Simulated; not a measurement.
Computed with an electronic-structure code, DFT PBE, scalar-relativistic, plane waves, PAW. Settings: cutoff 420 eV, Γ-centred meshes spaced at most about 0.3 Å⁻¹, and about 0.25 Å⁻¹ or finer for metals (2π included), Gaussian smearing. No spin polarisation.

Temperature and zero-point effects are left out.

Compare these two cells of Ta5Ti3, each relaxed at this level.

A.

```yaml
crystal:
  lattice:
    - [1.66220, -2.31762, 0.00000]
    - [1.66220, 2.31762, 0.00000]
    - [0.00000, 0.00000, 18.59989]
  atoms:
    - { symbol: Ti, position: [0.00000, 0.00000, 0.50000] }
    - { symbol: Ti, position: [0.50000, 0.50000, 0.62283] }
    - { symbol: Ti, position: [0.50000, 0.50000, 0.37717] }
    - { symbol: Ta, position: [0.00000, 0.00000, 0.74655] }
    - { symbol: Ta, position: [0.00000, 0.00000, 0.25345] }
    - { symbol: Ta, position: [0.50000, 0.50000, 0.12688] }
    - { symbol: Ta, position: [0.00000, 0.00000, 0.00000] }
    - { symbol: Ta, position: [0.50000, 0.50000, 0.87312] }
```

B.

```yaml
crystal:
  lattice:
    - [3.30479, 0.00000, 0.00000]
    - [0.00000, 3.30479, 0.00000]
    - [0.00000, 0.00000, 13.12472]
  atoms:
    - { symbol: Ti, position: [0.50000, 0.50000, 0.62423] }
    - { symbol: Ti, position: [0.50000, 0.50000, 0.37577] }
    - { symbol: Ti, position: [0.00000, 0.00000, 0.50000] }
    - { symbol: Ta, position: [0.00000, 0.00000, 0.74664] }
    - { symbol: Ta, position: [0.00000, 0.00000, 0.25337] }
    - { symbol: Ta, position: [0.00000, 0.00000, 0.00000] }
    - { symbol: Ta, position: [0.50000, 0.50000, 0.87202] }
    - { symbol: Ta, position: [0.50000, 0.50000, 0.12798] }
```

Question: Which arrangement of the elements on these sites is preferred, and by what margin?

Answer: They are level within the accuracy (4 meV/atom apart, with A the lower in these runs). The two share one framework of sites and differ in which element sits where. A has Ti and Ta ordered on bcc sites, space group Cmmm (No. 65), 17.9 Å³/atom and no gap on its mesh; B has Ti and Ta ordered on bcc sites, space group P4/mmm (No. 123), 17.9 Å³/atom and no gap. Counting all near atoms (those within 1.25 times the shortest distance at each site; a plus sign parts nearer from farther groups), A and B both have Ta 8+6, Ti 8+6. Even the lower one lies +0.05 eV/atom against the reference forms of the elements (uncorrected), so neither is stable at this level. In A, Ti on a site of symmetry mmm is surrounded by 8 Ti at 2.83–2.85 Å and 6 Ti at 3.25–3.32 Å; around Ti on a site of symmetry mm2 lie 6 Ti at 2.83–2.85 Å, 2 Ta at 2.84 Å, 4 Ti at 3.25–3.32 Å and 2 Ta at 3.27 Å; around Ta on a site of symmetry mm2 lie 2 Ti at 2.84 Å, 6 Ta at 2.85–2.88 Å, 2 Ti at 3.27 Å and 4 Ta at 3.30–3.32 Å; 2 more sites not described. In B, Ti on a site of symmetry 4mm has 4 Ta at 2.84 Å, 4 Ti at 2.85 Å, 1 Ta at 3.25 Å and 5 Ti at 3.26–3.30 Å; Ti on a site of symmetry 4/mmm has 8 Ti at 2.85 Å, 2 Ta at 3.24 Å and 4 Ti at 3.30 Å; around Ta on a site of symmetry 4mm lie 4 Ti at 2.84 Å, 4 Ta at 2.86 Å, 1 Ti at 3.24 Å and 5 Ta at 3.30–3.33 Å; 2 more sites not described. Both come from invented guesses.

The k mesh leaves some 4 meV/atom of noise in the energy of each metallic cell. Spin–orbit coupling, which can matter for Ta, is left out. Cells relaxed within their symmetry can be saddle points.
